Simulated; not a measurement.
All numbers below come from DFT PBE, scalar-relativistic, plane waves, PAW. All cells share a 420 eV cutoff and Γ-centred k meshes spaced at most about 0.3 Å⁻¹ (2π included). No spin polarisation.

These are static total energies at zero pressure.

Two forms of Y₃Al₂N₅ were relaxed alike.

A. Space group I4/mmm (No. 139), tetragonal, a = 3.342 Å, c = 22.966 Å. Y on a site of symmetry 4mm is surrounded by 1 N at 2.20 Å, 4 N at 2.37 Å, 1 N at 2.66 Å and 4 Al at 3.23 Å; Y on a site of symmetry 4/mmm has 6 N at 2.26–2.36 Å and 8 Al at 3.27 Å; around Al lie 1 N at 2.10 Å, 5 N at 2.26–2.36 Å and 8 Y at 3.23–3.27 Å; N on a site of symmetry 4mm has 1 Al at 2.10 Å, 4 Y at 2.37 Å and 1 Y at 2.66 Å; around N on a second site of symmetry 4mm lie 2 Y at 2.20–2.26 Å and 4 Al at 2.36 Å; 1 more site not described.

B. Space group I4/mmm (No. 139), tetragonal, a = 3.379 Å, c = 22.303 Å. Y on a site of symmetry 4/mmm is surrounded by 4 N at 2.39 Å and 2 N at 2.54 Å; Y on a site of symmetry 4mm is surrounded by 1 N at 2.20 Å, 5 N at 2.39–2.51 Å and 4 Al at 3.16 Å; Al is surrounded by 1 N at 1.87 Å, 1 N at 2.04 Å, 4 N at 2.39 Å, 4 Al at 3.11 Å and 4 Y at 3.16 Å; around N on a site of symmetry 4mm lie 1 Al at 2.04 Å, 4 Y at 2.39 Å and 1 Y at 2.54 Å; around N on a second site of symmetry 4mm lie 1 Al at 1.87 Å, 1 Y at 2.20 Å and 4 Al at 2.39 Å; 1 more site not described.

Question: Which placement of the atoms is lower in energy, and by how much?

Answer: B is lower, by 146 meV/atom. The two share one framework of sites and differ in which element sits where. A has Y and Al ordered on rock salt sites, space group I4/mmm (No. 139), 12.8 Å³/atom and a gap of 0.47 eV on its mesh; B has Y and Al ordered on rock salt sites, space group I4/mmm (No. 139), 12.7 Å³/atom and a gap of 0.25 eV. Counting N atoms around Al and Y (those within 1.25 times the shortest such distance or 1.15 times the sum of covalent radii, 1.27 where that leaves under three; a plus sign parts nearer from farther groups; a slash parts the counts of unlike sites), A has Y 5+1/6, Al 6 and B has Y 6, Al 1+1+4. Both come from invented guesses.

Kohn–Sham gaps at this level usually fall short of measured ones. Cells relaxed within their symmetry can be saddle points.
